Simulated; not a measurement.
Runs of the program on TiP. It takes space group F-43m (No. 216, cubic). Conventional cell: a = 5.551 Å, b = 5.551 Å, c = 5.551 Å, α = 90.00°, β = 90.00°, γ = 90.00°. Around Ti (site symmetry -43m) lie 4 P at 2.40 Å. P (site symmetry -43m) has 4 Ti at 2.40 Å as nearest neighbours. The cell was built by a generator and needn't be a form met in nature.

| task | level | U | k mesh | cutoff (eV) | points for each segment of the path | hubbard projectors | double counting | share of exact exchange | mesh quality | gap on the mesh (eV) | pressure (GPa) |
| --- | --- | --- | --- | --- | --- | --- | --- | --- | --- | --- | --- |
| band structure | LDA+U | Ti d U = 8 eV | 8 × 8 × 8 | 420 | 14 | ortho-atomic (the default) | fll (the default) | - | not flagged | none | (a) |
| band structure | LDA+U | Ti d U = 1 eV | 8 × 8 × 8 | 420 | 14 | ortho-atomic (the default) | fll (the default) | - | not flagged | none | -4.4 |
| band structure | LDA | - | 8 × 8 × 8 | 420 | 14 | - | - | - | not flagged | none | -5.2 |
| single point | r2SCAN0 form with a typed share of exact exchange | - | 5 × 5 × 5 | 500 | - | - | - | 0.5 | coarse | none | -4.4 |
| single point | r2SCAN0 | - | 5 × 5 × 5 | 500 | - | - | - | 0.25 | coarse | none | (b) |
| single point | r2SCAN0 form with a typed share of exact exchange | - | 5 × 5 × 5 | 500 | - | - | - | 0.1 | coarse | none | -1.6 |
| band structure | LDA+U | Ti d U = 2 eV | 8 × 8 × 8 | 420 | 14 | ortho-atomic (the default) | fll (the default) | - | not flagged | none | -3.5 |
| single point | r2SCAN0 form with a typed share of exact exchange | - | 5 × 5 × 5 | 500 | - | - | - | 0.15 | coarse | none | -2.0 |

Alike in all rows: potentials or basis built-in PAW; no spin polarisation; cell as given; smearing fermi-dirac 0.05 eV.

Task: Estimate the missing entries.

Result: (a) 2.7; (b) -2.7.

Caveats: some runs use coarse meshes; the PAW data sets come from PBE, with cores solved anew for the run's functional, which leaves a small shift of forces and pressure; the thresholds are loose for stress (some runs); U without spin polarisation on a metal has little footing (some runs); the U is typed as a test and isn't derived for this compound (some runs).

A gap of «none» marks a metal or a gap under the smearing width.

Timing: 8 timed runs behind this (inputs of 2 atoms) took 1.1 to 12 s of wall time each (median 4.9 s), on 2 threads of AMD EPYC 9R45 (Zen 5). For example: LDA+U band structure (3 runs), 1.1 to 1.2 s each; LDA band structure, 1.2 s; r2SCAN0 single point, 10 s. Launch command: `dft run input.yaml --threads 2 --pin off --max-ram 5632MiB --backend cpu --events-out ev --progress --plain --runs-dir out`. This isn't a like-for-like benchmark. The hosts were shared, and the program was a development build.
